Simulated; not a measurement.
**Trial structures of HfH3F: starts and ends**

Method: DFT PBE, scalar-relativistic, plane waves, PAW. Settings: cutoff 420 eV, Γ-centred meshes spaced at most about 0.3 Å⁻¹, and about 0.25 Å⁻¹ or finer for metals (2π included), Gaussian smearing. No spin polarisation in the final relaxations.

Each guess was relaxed in cell and atoms at zero pressure, within the symmetry of its start. Temperature and zero-point effects are left out. Coordination counts F or H atoms around Hf (for each partner element, those within 1.25 times its shortest distance or 1.15 times the sum of covalent radii, where it is the nearest in units of that sum or under 1.3; a plus sign parts groups by distance over the sum of covalent radii).

```csv
guess,made from,start group,V start (Å³/atom),end group,V end (Å³/atom),coordination at the end,gap on mesh (eV),E over the lowest end (meV/atom)
1,KClO3 type,R3m,10.5,R3m,8.2,Hf 4+3,1.78,104
2,LaCuO3 type,P4/mmm,8.9,P4/mmm,8.6,Hf 4+8,0,1207
3,BaTiO3 type,Amm2,8.9,Amm2,12.8,Hf 7,2.08,48
4,CdNi3C type,Pm-3m,9.4,?,?,?,?,?
5,KGeCl3 type,Cm,11.8,Imm2,8.2,Hf 9,2.16,0
6,LaCuO3 type,P4/mmm,8.9,Pm-3m (antiperovskite),10.6,Hf 6,1.06,386
```

Guess 4 as it starts:

```
Hf H F
1.0
     3.60930    0.00000    0.00000
     0.00000    3.60930    0.00000
     0.00000    0.00000    3.60930
Hf H F
1 3 1
Direct
  0.50000 0.50000 0.50000
  0.50000 0.00000 0.00000
  0.00000 0.50000 0.00000
  0.00000 0.00000 0.50000
  0.00000 0.00000 0.00000
```

Question: Fill in the missing row: what does this guess relax into, and where does it rank?

Answer: It ends in the antiperovskite type, space group Pm-3m (No. 221), with a = 3.483 Å, 8.4 Å³/atom and no gap. It lies 1.25 eV/atom over the lowest end, above guess 2 and so the highest of the set. Counting F or H atoms around Hf, this end has Hf 12 and the lowest (guess 5) has Hf 9.

Space group Pm-3m (No. 221). a = 3.483 Å, b = 3.483 Å, c = 3.483 Å, α = 90.00°, β = 90.00°, γ = 90.00°
```tsv
atom	site	symmetry	x	y	z
Hf	1b	m-3m	0.5000	0.5000	0.5000
H	3d	4/mm.m	0.5000	0.0000	0.0000
F	1a	m-3m	0.0000	0.0000	0.0000
```

The zero of energy is the elements' standard structures at the same level (F₂, H₂ as molecules); no fitted shifts are applied.

Question: Is the lowest end bound against the elements?

Answer: Yes: its formation energy is −0.810 eV/atom. Whether it is stable depends on the other phases of the system, which aren't compared here.

Weakly bound directions are ill-defined at this level, which has no dispersion term (Amm2), and this can change margins and order among such cells. These runs have no spin–orbit coupling, which can matter for Hf. Kohn–Sham gaps at this level usually fall short of measured ones. With hydrogen, zero-point motion can shift formation energies by some tens of meV/atom. Cells relaxed within their symmetry can be saddle points. A lower structure may well exist outside this small set. Some structure types and database cells were kept out of the candidates from the start, so a known form may be missing.

Run times: 6 of the runs behind this (PBE cell relaxation; inputs of 5 atoms) took 14 s to 2.2 min of wall time each (median 54 s), on one thread of Intel Xeon Platinum 8259CL (Skylake/Cascade Lake). Launch command: `dft run input.yaml --threads 1 --pin off --max-ram 2560MiB --backend cpu --events-out ev --progress --plain --runs-dir out`. The hosts were shared, so the times are rough. The program was a development build.
